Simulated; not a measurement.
All numbers below come from an electronic-structure code, DFT PBE, scalar-relativistic, plane waves, PAW. All cells share a 420 eV cutoff and Γ-centred k meshes spaced at most about 0.3 Å⁻¹ (about 0.25 or finer for metals, 2π included). No spin polarisation.

All energies are static (0 K, no zero-point motion).

Compare these two cells of ScGa3N2, each relaxed at this level.

A.

```cif
data_structure
_symmetry_space_group_name_H-M 'R3m:H'
_symmetry_Int_Tables_number 160
_cell_length_a 3.2385
_cell_length_b 3.2385
_cell_length_c 30.4060
_cell_angle_alpha 90.000
_cell_angle_beta 90.000
_cell_angle_gamma 120.000
_cell_volume 276.17
loop_
_atom_site_label
_atom_site_type_symbol
_atom_site_symmetry_multiplicity
_atom_site_Wyckoff_symbol
_atom_site_fract_x
_atom_site_fract_y
_atom_site_fract_z
_atom_site_occupancy
Sc1 Sc 3 a 0.33333 0.66667 0.26211 1
Ga1 Ga 3 a 0.66667 0.33333 0.10457 1
Ga2 Ga 3 a 0.66667 0.33333 0.18843 1
Ga3 Ga 3 a 0.00000 0.00000 0.01745 1
N1 N 3 a 0.33333 0.66667 0.32920 1
N2 N 3 a 0.00000 0.00000 0.08185 1
```

B.

```cif
data_structure
_symmetry_space_group_name_H-M 'P3m1'
_symmetry_Int_Tables_number 156
_cell_length_a 3.2327
_cell_length_b 3.2327
_cell_length_c 9.9737
_cell_angle_alpha 90.000
_cell_angle_beta 90.000
_cell_angle_gamma 120.000
_cell_volume 90.27
loop_
_atom_site_label
_atom_site_type_symbol
_atom_site_symmetry_multiplicity
_atom_site_Wyckoff_symbol
_atom_site_fract_x
_atom_site_fract_y
_atom_site_fract_z
_atom_site_occupancy
Sc1 Sc 1 a 0.00000 0.00000 0.72688 1
Ga1 Ga 1 a 0.00000 0.00000 0.26506 1
Ga2 Ga 1 b 0.33333 0.66667 0.50088 1
Ga3 Ga 1 b 0.33333 0.66667 0.99537 1
N1 N 1 a 0.00000 0.00000 0.93284 1
N2 N 1 b 0.33333 0.66667 0.19437 1
```

Task: Which is lower in energy, and by how much?

Result: A is lower, by 43 meV/atom. A has space group R3m (No. 160), 15.3 Å³/atom and no gap on its mesh; B has space group P3m1 (No. 156), 15.0 Å³/atom and no gap. Counting N atoms around Ga and Sc (those within 1.25 times the shortest such distance or 1.15 times the sum of covalent radii; a plus sign parts nearer from farther groups; the shortest distance is added where it is long for a bond; a slash parts the counts of unlike sites), A has Sc 1, Ga 3/4/3+3 from 3.7 Å and B has Sc 1, Ga 1 from 3.1 Å/3/4. Origin: A, invented, then shaken at random and relaxed again; B, invented. Shaken at random and relaxed again, B falls into A, 43 meV/atom lower, so it is a saddle point or a shallow minimum. The lowest form computed isn't among them: it has space group P-4m2 (No. 115), 15.6 Å³/atom and lies 31 meV/atom below the best shown.

Cells without such a test can be saddle points. Some structure types and database cells were kept out of the candidates from the start, so a known form may be missing.
